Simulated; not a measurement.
All numbers below come from an electronic-structure code, DFT PBE, scalar-relativistic, plane waves, PAW. Settings: cutoff 420 eV, Γ-centred meshes spaced at most about 0.3 Å⁻¹, and about 0.25 Å⁻¹ or finer for metals (2π included), Gaussian smearing. No spin polarisation in the final relaxations.

Temperature and zero-point effects are left out. All come from trial cells, and lower structures may exist.

Task: Which of these relaxed structures of In2SbAs is the lowest in energy?
A.

```
CELL_PARAMETERS angstrom
4.53261 0.00000 0.00000
0.00000 4.53261 0.00000
0.00000 0.00000 6.41732
ATOMIC_POSITIONS crystal
In 0.50000 0.00000 0.73354
In 0.00000 0.50000 0.26646
Sb 0.00000 0.00000 0.00000
As 0.50000 0.50000 0.50000
```

B.

```
CELL_PARAMETERS angstrom
4.52411 0.00000 0.00000
-2.26205 3.91799 0.00000
0.00000 0.00000 7.44951
ATOMIC_POSITIONS crystal
In 0.66667 0.33333 0.51522
In 0.33333 0.66667 0.98670
Sb 0.33333 0.66667 0.37307
As 0.66667 0.33333 0.87601
```

C.

```
CELL_PARAMETERS angstrom
6.06733 0.00000 0.00000
0.00000 2.97570 3.06831
0.00000 -2.97570 3.06831
ATOMIC_POSITIONS crystal
In 0.00000 0.95093 0.95093
In 0.00000 0.45522 0.45522
Sb 0.50000 0.38859 0.38859
As 0.50000 0.95526 0.95526
```

Result: A. It has Sb and As ordered on zinc blende sites, space group P-4m2 (No. 115); the next, B, with Sb and As ordered on wurtzite sites, space group P3m1 (No. 156), lies 13 meV/atom higher. Counting As or Sb atoms around In (for each partner element, those within 1.25 times its shortest distance or 1.15 times the sum of covalent radii, where it is the nearest in units of that sum or under 1.3), the lowest and the next both have In 4.

The k mesh leaves some 4 meV/atom of noise in the energy of each metallic cell. Spin–orbit coupling, which can matter for Sb, is left out. Cells relaxed within their symmetry can be saddle points. Some types were kept out of the candidates beforehand, so the set may lack a known form.

Timing: 3 of the runs behind this (PBE cell relaxation; inputs of 4 atoms) needed 1.7 to 8.8 min of wall time each, on one thread of Intel Xeon 6975P-C (Granite Rapids). Launch command: `dft run input.yaml --threads 1 --pin off --max-ram 2560MiB --backend cpu --events-out ev --progress --plain --runs-dir out`. The hosts were shared with other jobs. The program was a development build.
